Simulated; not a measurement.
## What a trial cell of KAl2 relaxes into

The calculation used an electronic-structure code, DFT PBE, scalar-relativistic, plane waves, PAW. Cutoff 420 eV, Γ-centred k mesh, Gaussian smearing, no spin polarisation in the final step.

KAl2 was placed on the rutile structure type (P4_2/mnm, No. 136), with K in place of Ti, Al in place of O, at a guessed volume.

```xyz
6
Lattice="6.0387 0.0000 0.0000 0.0000 6.0387 0.0000 0.0000 0.0000 3.8895" Properties=species:S:1:pos:R:3 pbc="T T T"
K     0.0000    0.0000    0.0000
K     3.0194    3.0194    1.9448
Al    1.8478    1.8478    0.0000
Al    1.1715    4.8672    1.9448
Al    4.1909    4.1909    0.0000
Al    4.8672    1.1715    1.9448
```

Steps on the 4×4×4 mesh (6 atoms). 12 of 18 steps are shown, and the free energy counts from the last. Trial steps that were taken back and renewals of the plane-wave basis can be among the rows.

```csv
step,ΔF (meV/atom),V (Å³/atom),P (GPa),largest force component (eV/Å)
1,1091.1,23.64,17.21,0.369
3,660.5,28.61,8.47,0.025
4,529.1,31.09,5.82,0.116
6,363.6,35.16,2.56,0.183
7,298.9,35.78,1.91,0.267
9,176.0,37.43,0.82,0.089
10,147.7,37.63,0.25,0.160
12,137.4,37.84,-0.05,0.002
13,53.7,37.84,1.52,0.028
15,11.5,41.34,0.53,0.068
16,3.1,43.16,0.22,0.000
18,0.0,44.73,-0.06,0.020
```

A final relaxation ran on a 6×6×6 mesh. The relaxed crystal, P4_2/mnm (No. 136):

```cif
data_structure
_symmetry_space_group_name_H-M 'P4_2/mnm'
_symmetry_Int_Tables_number 136
_cell_length_a 6.3757
_cell_length_b 6.3757
_cell_length_c 6.5498
_cell_angle_alpha 90.000
_cell_angle_beta 90.000
_cell_angle_gamma 90.000
_cell_volume 266.25
loop_
_atom_site_label
_atom_site_type_symbol
_atom_site_symmetry_multiplicity
_atom_site_Wyckoff_symbol
_atom_site_fract_x
_atom_site_fract_y
_atom_site_fract_z
_atom_site_occupancy
K1 K 2 a 0.00000 0.00000 0.00000 1
Al1 Al 4 f 0.35735 0.35735 0.00000 1
```

| Quantity | Value |
| --- | --- |
| Volume per atom | 44.38 Å³ |
| Density | 1.16 g/cm³ |
| Energy over the elements | 1.04 eV/atom |
| Gap on the 6×6×6 mesh | 0 eV (a metal) |

Formation energies are uncorrected and refer to the elements' standard structures at the same level.

The final run used a 6×6×6 mesh on its 6-atom cell and 0.10 eV smearing. The k mesh leaves about 4 meV/atom of noise in metals.

A later test with randomly moved atoms lowered the energy by 904 meV/atom on a coarse mesh, so it isn't stable against such moves and is likely a saddle point held by symmetry.

Cost: 6 runs of about 16 core-minutes in all, on Arm Neoverse V1 (shared hosts).